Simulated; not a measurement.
BiF3-type PaH3

Level of theory: DFT, PBE+U (U_eff = 3 eV on Pa 5f), scalar-relativistic, collinear spin; plane waves to 420 eV with PAW datasets, 10×10×10 k-mesh, Gaussian smearing of 0.05 eV. The datasets are the program's generated set soft_2.

```
Pa H
1.0
     0.00000    2.72300    2.72300
     2.72300    0.00000    2.72300
     2.72300    2.72300    0.00000
Pa H
1 3
Cartesian
  0.0000 0.0000 0.0000
  2.7230 2.7230 2.7230
  1.3615 1.3615 1.3615
  4.0845 4.0845 4.0845
```

The structure was built from a prototype; whether the compound forms in it isn't claimed.

Magnetic state: ferromagnetic, site spin moments Pa 1.30 μB.

Cell and atoms are those of this level's equilibrium.

The cell has space group Fm-3m (read at 0.01 Å). In it the stress is -0.32, 0.54, -0.32, 0.00, 0.00, 0.00 GPa, so the shape isn't fully relaxed, and the largest force component 0.000 eV/Å. Each change below starts from this cell, without further relaxation. Stress is in GPa, positive in compression, in the order xx, yy, zz, yz, xz, xy; energies are counted from the cell above and are free energies with the smearing's entropy, which match forces and stress in a metal.

Problem. What happens when atom 2 (H) is moved by 0.05 Å along x?

Solution. The energy changes by 1.1 meV per cell, and the force on it along the shift is -0.0435 eV/Å (−F/u = 0.87 eV/Å²). Stress: -0.29, 0.55, -0.31, 0.00, 0.00, 0.00.
| atom | Fx (eV/Å) | Fy | Fz |
| --- | --- | --- | --- |
| Pa1 | -0.048 | 0.000 | 0.000 |
| H2 | -0.043 | 0.000 | 0.000 |
| H3 | 0.045 | 0.000 | 0.000 |
| H4 | 0.045 | 0.000 | 0.000 |
In a harmonic crystal the energy would rise by −½F·u = ½ × 0.87 × 0.05² eV = 1.1 meV, which matches.

Problem. What stress follows from an engineering strain of 1 % in zz, atoms carried along?

Solution. -1.15, -0.31, -1.28, 0.00, 0.00, 0.00 GPa; the energy changes by 2.0 meV per cell.
The change of the stress over the strain gives a clamped-atom stiffness of about 96 GPa for this component, a secant value that lies under the elastic constant in tension and over it in compression, by several per cent for each per cent of strain.
In a harmonic crystal the energy would rise by V(½Cε² − σ₀ε), with σ₀ the stress of the unstrained cell, = 2.0 meV, which matches.

Problem. All atoms and the cell are disturbed at random:
```
CELL_PARAMETERS angstrom
-0.02036 2.75705 2.75046
2.76586 -0.01384 2.74394
2.72816 2.71283 0.02386
ATOMIC_POSITIONS crystal
Pa 0.93253 0.02691 0.00740
H 0.54943 0.53166 0.47705
H 0.24073 0.24971 0.24470
H 0.77731 0.69172 0.77085
```
Give the energy change, the stress and the forces.

Solution. 200.5 meV per cell; stress -0.49, 0.58, 1.70, -0.25, 0.55, -1.53 GPa. Spin moments: Pa 1.15 μB.
```tsv
atom	Fx (eV/Å)	Fy	Fz
Pa1	-0.737	0.778	-0.270
H2	-0.159	0.089	-0.284
H3	0.271	-0.216	-0.094
H4	0.626	-0.651	0.648
```

With a Hubbard U or exact exchange the result depends on the state in which the open shell ends, and a lower one can't be excluded. Scalar-relativistic only: spin–orbit splittings of the heavy atoms' levels are missing. The order of the orbitals lowers the symmetry, along an axis that is one of several equivalent ones. Site moments are of spin, integrated over atomic spheres. Outside insulating oxides and halides a U of this size tends to overlocalise the f electrons and swell the cell by several per cent or more; the magnetism that it makes in a metal isn't a prediction either.

Run times: 4 timed runs behind this (inputs of 4 atoms) took 23 s to 3.4 min of wall time each, on 2 threads (processor not recorded). Launch command: `dft run input.yaml --threads 2 --pin off --max-ram 2662MiB --backend cpu --events-out ev --progress --plain --runs-dir out`. The program was a development build.
